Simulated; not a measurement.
## Calculated with an electronic-structure code: BaGaSbH, settings compared

Run with:

```bash
dft run input.yaml --threads 1 --pin off --max-ram 2560MiB --backend cpu --events-out ev --progress --plain --runs-dir out
```

Input:

```yaml
crystal:
  lattice:
    - [4.595715, 0.0, 0.0]
    - [-2.297858, 3.980007, 0.0]
    - [0.0, 0.0, 5.4308]
  atoms:
    - { symbol: Ga, position: [0.6667, 0.3333, 0.5877] }
    - { symbol: H, position: [0.6667, 0.3333, 0.9092] }
    - { symbol: Sb, position: [0.3333, 0.6667, 0.4594] }
    - { symbol: Ba, position: [0.0, 0.0, 0.0] }
  symmetry: { tolerance: 0.0003 }
kpoints:
  mp_grid: { grid: [5, 5, 4], shift: [0, 0, 0] }
magnetization:
  spin_polarized: false
scf:
  occupations: { method: fermi_dirac, width: 0.012 }
hamiltonian:
  pseudopotentials: { kind: paw }
  xc: pbe
basis:
  ecutwfc: 420
output:
  forces: true
  stress: true
  eigenvalues: true
```

Origin of the cell: a known structure type with other elements, at an estimated volume, so it need not be a known compound.

Output of this run (shortened):

```
SCF iter   1: F=—  HF=-16234.879572 eV  Δρ=2.84e-3  dr2=1.80e-2
SCF iter   2: F=—  HF=-16234.875448 eV  Δρ=1.62e-3  dr2=4.54e-3  defer=5
SCF iter   3: F=—  HF=-16234.875353 eV  Δρ=8.07e-4  dr2=6.03e-4  defer=5
SCF iter   4: F=—  HF=-16234.874932 eV  Δρ=2.38e-4  dr2=1.09e-4  defer=5
SCF iter   5: F=—  HF=-16234.874938 eV  Δρ=8.52e-5  dr2=1.02e-5  defer=5
SCF iter   6: F=—  HF=-16234.874937 eV  Δρ=2.77e-5  dr2=8.10e-7  defer=5
SCF iter   7: F=-16234.874938 eV  HF=-16234.874938 eV  Δρ=6.46e-6  dr2=5.38e-8
SCF 1 converged in 7 iterations: F = -16234.874938 eV  dr2 = 5.38e-8
SCF converged after 7 iterations
Free energy (F): -16234.874938 eV
Harris-Foulkes:  -16234.874938 eV  (|F-HF|=1.11e-8)
Internal energy: -16234.873149 eV  (E = F + TS)
E sigma→0 (E₀):  -16234.874044 eV
Entropy (-TS):   -0.001789 eV (-0.447 meV/atom)
Fermi energy:    9.277109 eV
--- Per-component energies (eV) ---
  E_band       = -281.654719
  E_kinetic    = 505.333622
  E_local      = -4402.549430  (includes V_loc(G=0)·N_el)
  E_nonlocal   = 843.824946
  E_hartree    = 2006.974372
  E_xc         = -385.758356
  E_vxc        = -302.964562  (∫ρ·V_xc dr)
  E_paw        = -11788.749534  (= ΣΔE_a)
  E_vpaw       = -939.236347  (= ΣTr[D̂ρ^β])
  E_aug_tail   = -0.001216  (compensation charges beyond the density's cutoff)
  E_ewald      = -3013.947553
  E_smearing   = -0.001789  (= −TS)
  Σ components = -16234.874938   (vs F -16234.874938, Δ=0.00e0)
--- Forces (eV/Å), atoms counted from 1 ---
  atom   1  Ga     0.000000    -0.000000    -0.667119
  atom   2  H     -0.000000    -0.000000     0.174603
  atom   3  Sb     0.000000     0.000000     0.506763
  atom   4  Ba    -0.000000    -0.000000    -0.014201
  max |Σ_I F_I| component: 4.53e-5 eV/Å
--- Stress (GPa, compression-positive) ---
        3.087796      -0.000000       0.000000
        0.000000       3.087796       0.000000
        0.000000       0.000000      -1.386045
  P = ⅓ Tr σ = 1.5965 GPa (15.965 kbar)
```

The same input was run again with these changes:

1. `hamiltonian.dispersion` default → d4
2. `basis.ecutrho_ratio` default → 9; `hamiltonian.xc` pbe → pbesol
3. `scf.mixing.algorithm` default → msr1; `scf.mixing.beta` default → 0.5; `scf.mixing.ndim` default → 8; `basis.xc_grid` default → 3
4. `kpoints.mp_grid.grid` [5, 5, 4] → [4, 4, 3]; `scf.occupations.method` fermi_dirac → methfessel_paxton; `scf.occupations.width` 0.012 → 0.3

```
 run        end  SCF iterations  P (GPa)  max force component (eV/Å)  moment (μB)  ΔE(σ→0) (meV/atom)
base  converged               7     1.60                       0.667            –                   0
   1  converged               7    -0.13                       0.690            –                   –
   2  converged               8    -0.68                       0.650            –                   –
   3  converged               7     1.60                       0.667            –                0.00
   4  converged               9     1.57                       0.707            –               -5.45
```

Energies are compared only where functional, datasets, charge and starting cell are the same.

Not properties of the system: run 4 (too coarse or loose: `kpoints.mp_grid.grid` = [4, 4, 3], `scf.occupations.width` = 0.3).

Caveats of the base run: no moments, though an odd count or open d shells may carry them; no spin-orbit coupling, though heavy elements are present; the k mesh is coarse if the cell is a metal.

Run 4: wide smearing.

Time of the base run: 4.2 s of wall time on 1 CPU thread(s) of a shared host, from the program's own first density.
